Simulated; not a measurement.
The calculation used DFT PBE, scalar-relativistic, plane waves, PAW. Settings: cutoff 420 eV, Γ-centred meshes spaced at most about 0.3 Å⁻¹, and about 0.25 Å⁻¹ or finer for metals (2π included), Gaussian smearing. No spin polarisation.

Each guess is relaxed in cell and atoms at zero pressure, on a coarse mesh first where it starts far from rest and then on a converged one. The steps can't lower the symmetry of the start, but it can rise. Energies are static (0 K, no zero-point motion).

Two unrelaxed guesses for In₄Ru:

A.

```xyz
5
Lattice="-3.0754 3.0754 3.0754 3.0754 -3.0754 3.0754 3.0754 3.0754 -3.0754" Properties=species:S:1:pos:R:3 pbc="T T T"
In    1.5377    1.5377   -1.5377
In   -1.5377    1.5377    1.5377
In    1.5377   -1.5377    1.5377
In    1.5377    1.5377    1.5377
Ru    0.0000    0.0000    0.0000
```

B.

```xyz
5
Lattice="0.0000 3.8894 3.8894 3.8894 0.0000 3.8894 3.8894 3.8894 0.0000" Properties=species:S:1:pos:R:3 pbc="T T T"
In    0.8910    0.8910    0.8910
In    2.9984    2.9984    0.8910
In    2.9984    0.8910    2.9984
In    0.8910    2.9984    2.9984
Ru    5.8341    5.8341    5.8341
```

Question: Do they relax into the same structure? If not, which is lower?

Answer: No. A ends lower, by 0.76 eV/atom. A: Im-3m at 23.3 Å³/atom → Im-3m at 24.7 Å³/atom; B: F-43m at 23.5 Å³/atom → F-43m at 26.2 Å³/atom. Counting all near atoms (those within 1.25 times the shortest distance at each site; a plus sign parts nearer from farther groups), the end of A has In 2+6, Ru 8 and the end of B has In 6+3, Ru 12. End of A. Conventional cell: a = 6.274 Å. Around In lie 2 Ru at 2.72 Å and 6 In at 3.14 Å; Ru is surrounded by 8 In at 2.72 Å. End of B. Conventional cell: a = 8.063 Å. In is surrounded by 6 In at 2.85 Å and 3 Ru at 3.34 Å; around Ru lie 12 In at 3.34 Å.

Ends held by symmetry can be saddle points.
